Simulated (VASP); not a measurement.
Here is a VASP 6.6.1 calculation.

The input INCAR:

```
PREC     = Normal         # precision mode
ENCUT    = 520            # plane-wave cutoff, eV
EDIFF    = 1E-4           # SCF threshold, eV
ISMEAR   = 0              # smearing method
SIGMA    = 0.15           # smearing width, eV
LREAL    = False          # projectors in reciprocal space
LASPH    = True           # aspherical terms in the spheres
NELM     = 60             # most SCF steps
ALGO     = Fast           # electronic algorithm
ISIF     = 3              # what is computed and relaxed
LWAVE    = False          # write WAVECAR
LCHARG   = False          # write CHGCAR
GGA      = PE             # functional
IBRION   = 2              # ionic algorithm
NSW      = 24             # ionic steps
EDIFFG   = -0.08          # ionic threshold
```

Contents of KPOINTS:

```
regular mesh
0
Gamma
  4 4 4
```

Contents of POSCAR:

```
TiPbO4
1.0
    0.0000000000      3.5011929500      3.5011929500
    3.5011929500      0.0000000000      3.5011929500
    3.5011929500      3.5011929500      0.0000000000
Ti Pb O
1 1 4
Direct
    0.7500000000      0.7500000000      0.7500000000
    0.5000000000      0.5000000000      0.5000000000
    0.1250164000      0.6249508000      0.1250164000
    0.1250164000      0.1250164000      0.1250164000
    0.6249508000      0.1250164000      0.1250164000
    0.1250164000      0.1250164000      0.6249508000
```

Potentials or basis: VASP PAW PBE potentials, release 64 (Ti_sv, Pb_d, O).

Command:

```bash
$ cat potpaw_PBE.64/Ti_sv/POTCAR potpaw_PBE.64/Pb_d/POTCAR potpaw_PBE.64/O/POTCAR > POTCAR
$ mpirun -np 1 vasp_std > vasp.out
```

(1) Estimate the relaxed volume.

(2) Predict the relaxed cell.

## Answers

(1) 11.50 Å³/atom.

(2) a = 4.604 Å, b = 4.604 Å, c = 4.604 Å, α = 60.00°, β = 60.00°, γ = 60.00°.

Caveat: the k mesh is coarse (spacing up to 0.39 Å⁻¹), so the values aren't converged; the volume moved by over 15 % at a fixed basis, so the end points are rough.

The PBE cell relaxation behind this (6 atoms in its input) took 56 s (wall time) on one MPI rank of Intel Xeon 6975P-C (Granite Rapids). The host was shared, so the time is rough.
